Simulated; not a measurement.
# Piezoelectric tensor of MgZn₃O₄

Method: DFT PBE, scalar-relativistic, plane waves, PAW. Settings: 420 eV plane-wave cutoff, Γ-centred 8×8×4 mesh, fixed occupations. No spin polarisation.

Equilibrium structure at this level:
```
Mg Zn O
1.0
     3.27372    0.00000    0.00000
     0.00000    3.27372    0.00000
     0.00000    0.00000    9.16625
Mg Zn O
1 3 4
Direct
  0.50000 0.50000 0.00000
  0.00000 0.00000 0.75113
  0.00000 0.00000 0.24887
  0.50000 0.50000 0.50000
  0.50000 0.00000 0.87742
  0.00000 0.50000 0.12258
  0.50000 0.00000 0.37457
  0.00000 0.50000 0.62543
```

The cell was found from a structure generator's guess, not taken from experiment.

Task: Give the relaxed-ion proper piezoelectric stress tensor e_iJ (C/m², Voigt columns xx yy zz yz xz xy).

Result:
```
x    0.00  0.00  0.00  0.00  0.68  0.00
y    0.00  0.00  0.00 -0.68  0.00  0.00
z    0.69 -0.69  0.00  0.00  0.00  0.00
```
Signs follow the orientation of the cell as given.

Task: With the elastic constants (GPa, Voigt order)
C11 = 202.1, C12 = 64.5, C13 = 110.7, C22 = 202.1, C23 = 110.7, C33 = 148.8, C44 = 67.6, C55 = 67.6, C66 = 21.5 GPa; the others vanish.
find the strain coefficients d = e·C⁻¹ (pC/N).

Result:
```
x     0.0   0.0   0.0   0.0  10.0   0.0
y     0.0   0.0   0.0 -10.0   0.0   0.0
z     5.0  -5.0   0.0   0.0   0.0   0.0
```

The PBE elastic-constant run behind this (8 atoms in its input) took 11 min of wall time on one thread of Intel Xeon 6975P-C (Granite Rapids), with a peak memory of 0.78 GiB. The command was `dft run input.yaml --threads 1 --pin off --max-ram 2560MiB --backend cpu --events-out ev --progress --plain --runs-dir out`. The host was shared, so the time is rough. The program was a development build.
